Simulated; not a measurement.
**Orderings of GaB3As4 on the zinc blende lattice**

The calculation used an electronic-structure code, DFT PBE, scalar-relativistic, plane waves, PAW. All cells share a 420 eV cutoff and Γ-centred k meshes spaced at most about 0.3 Å⁻¹ (2π included). No spin polarisation.

All energies are static (0 K, no zero-point motion). Each row is a relaxed arrangement of Ga and B on shared sites of the zinc blende type. The column n gives the unlike atoms among the 12 nearest shared sites, averaged over those sites; energies count from the lowest row.

| row | space group | source | atoms | n (of 12) | V (Å³/atom) | gap on mesh (eV) | ΔE (meV/atom) |
| --- | --- | --- | --- | --- | --- | --- | --- |
| 1 | P-4m2 (No. 115) | invented | 8 | 4.00 | 16.04 | 0.49 | ? |
| 2 | I-42m (No. 121) | invented | 8 | 6.00 | 16.01 | 0.86 | 0.0 |
| 3 | P-43m (No. 215) | invented | 8 | 6.00 | 16.16 | 0.47 | 50.9 |

The cell of row 1:

```xyz
8
Lattice="3.5341 0.0000 0.0000 0.0000 3.5341 0.0000 0.0000 0.0000 10.2730" Properties=species:S:1:pos:R:3 pbc="T T T"
Ga    0.0000    0.0000    0.0000
B     1.7670    1.7670    2.7715
B     0.0000    0.0000    5.1365
B     1.7670    1.7670    7.5015
As    1.7670    0.0000    1.6068
As    0.0000    1.7670    3.9557
As    1.7670    0.0000    6.3173
As    0.0000    1.7670    8.6662
```

Question: Estimate the missing energy, and say where the row ranks.

Answer: 3.2 meV/atom, above row 2 and below row 3. The count n alone doesn't order these rows. Rows 2 and 3 share n and still differ by 50.9 meV/atom, so farther pairs, strain or a change of electronic state count too. Row 1: Ga is surrounded by 4 As at 2.39 Å; B on a site of symmetry 2mm has 4 As at 2.12–2.13 Å; B on a site of symmetry -4m2 has 4 As at 2.13 Å; As on its first site is surrounded by 2 B at 2.12 Å and 2 Ga at 2.39 Å; 1 more site not described.

Kohn–Sham gaps at this level usually fall short of measured ones. Only small cells were tried; in real samples the shared sites are often disordered. Some candidate types were left out of the draw beforehand, so a known form may be missing.

Time and hardware: 3 of the runs behind this (PBE cell relaxation; inputs of 8 atoms) took 87 s to 2.8 min of wall time each, on one thread of Arm Neoverse V1. Launch command: `dft run input.yaml --threads 1 --pin off --max-ram 2560MiB --backend cpu --events-out ev --progress --plain --runs-dir out`. The hosts were shared with other jobs. The program was a development build.
